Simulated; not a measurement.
Structures of Sc₃Ru: which is lowest?

Plane-wave DFT with scalar-relativistic PAW potentials, cutoff 420 eV, Γ-centred meshes chosen by cell and gap, Gaussian smearing with energies taken to zero width. Every cell was relaxed (cell and atoms) in a run of its own, within the symmetry of its start. Functional: PBE.

Relaxed structures (starts from databases or built by putting these elements on another compound's sites):
A. P6/mmm, 4 atoms in the computed cell, a = 4.899 Å, c = 4.926 Å; sites (symmetry × multiplicity) Sc -6m2 × 2 + 6/mmm × 1, Ru 6/mmm × 1; start: built
B. Pm-3m, 4 atoms in the computed cell, a = 4.299 Å; sites (symmetry × multiplicity) Sc 4/mm.m × 3, Ru m-3m × 1; start: built

Question: Rank them by energy. Could pressure change the order?

Answer:
```csv
structure,group,E − E(lowest) (meV/atom),V (Å³/atom),gap on mesh (eV)
B,Pm-3m,0.0,19.86,0.00
A,P6/mmm,123,25.60,0.00
```

B is lowest, 123 meV/atom under A. The lowest is also the densest of these, so pressure wouldn't bring one of the others in at first order. Other structures may lie lower than all of these, and vibrations aren't counted.

Timing: of two timed runs behind this (PBE cell relaxation; inputs of 4 atoms), the shorter took 12 s of wall time and the longer 37 s, on one thread of AMD EPYC 9B45 (Zen 5) or Arm Neoverse V2. The hosts were shared, and the program was a development build.
